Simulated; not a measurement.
ZnSe (honeycomb monolayer), relaxed with r2SCAN. The sheet's in-plane cell has a = 4.054 Å, b = 4.054 Å (γ = 120.0°), and its outermost atoms lie 0.00 Å apart along the normal. Zn is surrounded by 3 Se at 2.34 Å; Se is surrounded by 3 Zn at 2.34 Å.

```
Zn Se
1.0
     4.05428    0.00000    0.00000
    -2.02714    3.51111    0.00000
     0.00000    0.00000   24.60000
Zn Se
1 1
Direct
  0.33333 0.66667 0.33328
  0.66667 0.33333 0.33339
```
Periodic in the plane only; c spans the vacuum.

4 runs of the program on this cell differ in the functional (and in the settings that go with it). Levels are in eV from each run's valence top; v1 is the last filled band, c1 the first empty one.

Run A, mean stress 0.0 N/m (compression positive):

| point | v5 | v3 | v1 | c1 | c2 | c3 |
| --- | --- | --- | --- | --- | --- | --- |
| Γ | -7.86 | -1.65 | 0.00 | 4.10 | 6.99 | 7.16 |
| M | -7.87 | -4.68 | -0.28 | 5.71 | 6.36 | 9.75 |
| K | -7.89 | -4.40 | -0.08 | 6.54 | 8.79 | 9.10 |

Run B, mean stress +0.5 N/m (compression positive):

| point | v5 | v3 | v1 | c1 | c2 | c3 |
| --- | --- | --- | --- | --- | --- | --- |
| Γ | -7.72 | -1.62 | 0.00 | 3.75 | 6.64 | 6.83 |
| M | -7.73 | -4.66 | -0.27 | 5.42 | 6.08 | 9.34 |
| K | -7.75 | -4.39 | -0.06 | 6.25 | 8.46 | 8.82 |

Run C, mean stress +0.9 N/m (compression positive):

| point | v5 | v3 | v1 | c1 | c2 | c3 |
| --- | --- | --- | --- | --- | --- | --- |
| Γ | -5.92 | -1.47 | -0.02 | 1.87 | 5.29 | 5.58 |
| M | -5.93 | -4.30 | -0.19 | 3.60 | 4.39 | 7.88 |
| K | -5.95 | -4.10 | 0.00 | 4.48 | 6.36 | 7.24 |

Run D, mean stress 0.0 N/m (compression positive):

| point | v5 | v3 | v1 | c1 | c2 | c3 |
| --- | --- | --- | --- | --- | --- | --- |
| Γ | -6.03 | -1.51 | 0.00 | 2.46 | 5.87 | 6.14 |
| M | -6.04 | -4.33 | -0.22 | 4.08 | 4.85 | 8.56 |
| K | -6.06 | -4.11 | -0.02 | 4.97 | 6.91 | 7.74 |

Task: Match the runs to PBE, r2SCAN, PBE0, r2SCAN0.

Result: A is r2SCAN0, B is PBE0, C is PBE, D is r2SCAN. In order of the gap: PBE 1.87, r2SCAN 2.46, PBE0 3.75, r2SCAN0 4.10 eV.

No spin polarisation. The prototype was imposed, so other structures may be more stable.

The runs are scalar-relativistic, without spin-orbit coupling.

The program warns that its thresholds are loose for a hybrid's stress.

The meshes of the hybrids are coarse, so their gaps aren't converged to the digits shown.

Wall-clock times with 2 atoms in the input: PBE band structure, 6.8 s on 2 threads; r2SCAN single point, 13 s on 2 threads; PBE relaxation, 40 s on one NVIDIA H100 GPU, with 2 threads; PBE0 single point, 44 s on one NVIDIA H100 GPU, with 2 threads; r2SCAN0 single point, 48 s on one NVIDIA H100 GPU, with 2 threads; r2SCAN relaxation, 51 s on one NVIDIA H100 GPU, with 2 threads. They ran on 2 threads of AMD EPYC 7R13 (Zen 3), plus one NVIDIA H100 GPU for 4 of the runs. Each time covers all that its run computed. The hosts were shared, so the times are rough. The program was a development build.
